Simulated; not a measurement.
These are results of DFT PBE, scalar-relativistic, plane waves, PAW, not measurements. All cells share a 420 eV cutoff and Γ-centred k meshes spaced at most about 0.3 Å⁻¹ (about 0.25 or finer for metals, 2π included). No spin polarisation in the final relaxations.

All energies are static (0 K, no zero-point motion). All come from trial cells, and lower structures may exist.

Question: These unrelaxed guesses for CaSi2N2 are each relaxed within their symmetry. Order them by the energy at which they end, lowest first.
A.

Space group Cmmm (No. 65). a = 3.648 Å, b = 6.308 Å, c = 8.009 Å, α = 90.00°, β = 90.00°, γ = 90.00°
```tsv
atom	site	symmetry	x	y	z
Ca	2b	mmm	0.5000	0.0000	0.0000
Si	4j	m2m	0.5000	0.8740	0.5000
N	4l	mm2	0.5000	0.0000	0.6733
```

B.

Space group I4/mmm (No. 139). a = 3.733 Å, b = 3.733 Å, c = 9.963 Å, α = 90.00°, β = 90.00°, γ = 90.00°
| atom | site | symmetry | x | y | z |
| --- | --- | --- | --- | --- | --- |
| Ca | 2a | 4/mmm | 0.0000 | 0.0000 | 0.0000 |
| Si | 4e | 4mm | 0.0000 | 0.0000 | 0.3750 |
| N | 4d | -4m2 | 0.0000 | 0.5000 | 0.2500 |

C.

Space group I4/mmm (No. 139). a = 3.685 Å, b = 3.685 Å, c = 10.026 Å, α = 90.00°, β = 90.00°, γ = 90.00°
| atom | site | symmetry | x | y | z |
| --- | --- | --- | --- | --- | --- |
| Ca | 2a | 4/mmm | 0.0000 | 0.0000 | 0.0000 |
| Si | 4d | -4m2 | 0.0000 | 0.5000 | 0.2500 |
| N | 4e | 4mm | 0.5000 | 0.5000 | 0.1451 |

D.

Space group Immm (No. 71). a = 4.035 Å, b = 5.003 Å, c = 7.251 Å, α = 90.00°, β = 90.00°, γ = 90.00°
```tsv
atom	site	symmetry	x	y	z
Ca	2a	mmm	0.0000	0.0000	0.0000
Si	4h	m2m	0.5000	0.7418	0.0000
N	4j	mm2	0.0000	0.5000	0.1984
```

Answer: A (ends in Cmmm, 0 meV/atom), B (ends in I4/mmm, 59 meV/atom), D (ends in Immm, 236 meV/atom), C (ends in I4/mmm, 0.38 eV/atom).

Cells relaxed within their symmetry can be saddle points. Some candidate types were left out of the draw beforehand, so a known form may be missing.

Timing: 4 of the runs behind this (PBE cell relaxation; inputs of 5 atoms) needed 2.8 to 5.6 min of wall time each, on one thread of Intel Xeon at 2.5 GHz (Skylake/Cascade Lake). Launch command: `dft run input.yaml --threads 1 --pin off --max-ram 2560MiB --backend cpu --events-out ev --progress --plain --runs-dir out`. The hosts were shared, so the times are rough. The program was a development build.
